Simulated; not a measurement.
**Relaxing beryllium (simple cubic)**

Computed with DFT, revPBE, plane waves (420 eV) with PAW, scalar-relativistic. (PAW data from PBE, frozen cores regenerated.)

k-point mesh 15×15×15, Fermi-Dirac smearing 0.1 eV, no spin polarisation. Cell and atoms relax.

Starting structure:

```yaml
crystal:
  lattice:
    - [2.061559075, 0.0, 0.0]
    - [0.0, 2.061559075, 0.0]
    - [0.0, 0.0, 2.061559075]
  atoms:
    - { symbol: Be, position: [0.0, 0.0, 0.0] }
hamiltonian:
  xc: revpbe
  pseudopotentials:
    kind: paw
    paw:
      Be: "pseudopotentials/Be.paw"
basis:
  ecutwfc: 420
  fft_grid_basis: typed
kpoints:
  mp_grid: { grid: [15, 15, 15], shift: [0, 0, 0] }
magnetization:
  spin_polarized: false
scf:
  occupations: { method: fermi_dirac, width: 0.1 }
relax:
  max_steps: 60
  f_tol: 0.01
  cell: {}
```

Question: What cell does the relaxation end in?

Answer: Pm-3m with a = 2.189 Å; 10.49 Å³ per atom against 8.76 at the start (19.7 %).

Question: How much energy does the relaxation gain?

Answer: 83.2 meV per atom.

Path of the relaxation (the plane waves are chosen anew near the end, which can shift the energy a little):

```tsv
step	E − E(final) (meV/atom)	V (Å³/atom)	P (GPa)	max force (eV/Å)
0	83.19	8.762	17.56	0.000
1	21.11	9.569	7.73	0.000
2	1.24	10.315	1.20	0.000
3	0.66	10.465	0.11	0.000
4	0.65	10.481	0.00	0.000
5	0.00	10.481	0.06	0.000
6	0.00	10.490	0.00	0.000
7	0.00	10.490	0.00	0.000
```

Timing: the revPBE relaxation behind this needed 1.6 s on 2 threads of Intel Xeon Platinum 8488C (Sapphire Rapids). Command: `dft run input.yaml --threads 2 --pin off --max-ram 5120MiB --backend cpu --events-out ev --progress --plain --runs-dir out`. The host was shared, so the time is rough. The program was a development build.
